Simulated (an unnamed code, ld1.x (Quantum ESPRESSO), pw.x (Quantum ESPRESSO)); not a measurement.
From atom to crystal: TM potential for Be

```json
{
  "Element": "beryllium",
  "Generator": "ld1.x (Quantum ESPRESSO) 7.5",
  "Type": "norm-conserving Troullier–Martins (Kleinman–Bylander form)",
  "Functional": "PBE",
  "Relativity": "scalar-relativistic",
  "Frozen core": "[He]",
  "Valence charge": "2",
  "Reference configuration": "2s2 2p0",
  "Partial waves": "2p (bound, empty): rc 4.20 bohr; 3d channel at -0.15 Ry: rc 3.40 bohr; 2s (bound): rc 1.50 bohr",
  "Local potential": "the s channel",
  "Core correction": "Bessel-smoothed model core, default radius (core density twice the valence density)"
}
```

Atomic tests: cutoffs needed: 10 Ry and 30 Ry (the cutoffs (Ry, on a coarse ladder) from which the occupation-weighted sum of valence levels, in a spherical-Bessel basis at the reference potential, stays within 10 and 1 mRy of its value at 400 Ry); ghost test: no extra level below or beside the all-electron valence levels (p, d, s, f tested) (spherical-Bessel basis up to 400 Ry, 20 bohr box); largest excitation error: -215 meV (all-electron minus pseudo) for 2s0 2p1, out of 5 test configurations.

Crystal test: diamond Be in pw.x 7.5, no spin, 9³ k-points, Fermi–Dirac smearing 0.01 Ry, cutoffs 50/200 Ry. The reference is all-electron LAPW (unnamed code) with the same functional, mesh and smearing; V0 and B0 come from Birch–Murnaghan fits to the pressures at five volumes. Errors are pseudo minus all-electron; Δ is the rms difference of the E(V) curves that follow from these fits, minima aligned, over ±6 % about the mean V0. Mesh and smearing are coarse, so the numbers serve the comparison and aren't converged zero-temperature values; the lattice is a test structure that the element need not adopt.

```json
{"V (Å³/atom)": "14.006", "P all-electron (GPa)": "2.32", "P pseudo (GPa)": "-5.20"}
{"V (Å³/atom)": "14.374", "P all-electron (GPa)": "1.04", "P pseudo (GPa)": "-6.02"}
{"V (Å³/atom)": "14.743", "P all-electron (GPa)": "-0.10", "P pseudo (GPa)": "-6.74"}
{"V (Å³/atom)": "15.112", "P all-electron (GPa)": "-1.12", "P pseudo (GPa)": "-7.36"}
{"V (Å³/atom)": "15.480", "P all-electron (GPa)": "-2.04", "P pseudo (GPa)": "-7.90"}
```

All-electron: a0 = 4.900 Å (V0 = 14.71 Å³/atom), B0 = 43.6 GPa.

Pseudopotential: mean pressure error (GPa): -6.67. The pressure does not cross zero within the volumes sampled, so no fit is given. The largest radius (4.20 bohr) exceeds half the bond length (2.01 bohr), so the spheres overlap, which is one possible source of error among others. This is a poor potential for the solid.

At the middle volume, how do free energy and pressure move when the wave cutoff is lowered (ecutrho kept at four times it)?

| cutoff (Ry) | shift of F (meV/atom) | shift of P (GPa) |
| --- | --- | --- |
| 22 | +10.8 | +0.02 |
| 30 | +4.8 | -0.18 |
| 40 | +0.0 | -0.05 |

The run at the middle volume (35 k-points, 5 iterations) took about 2.8 s on one core of a shared host (Neoverse-V1, 32 threads, 247 GiB, load 10).
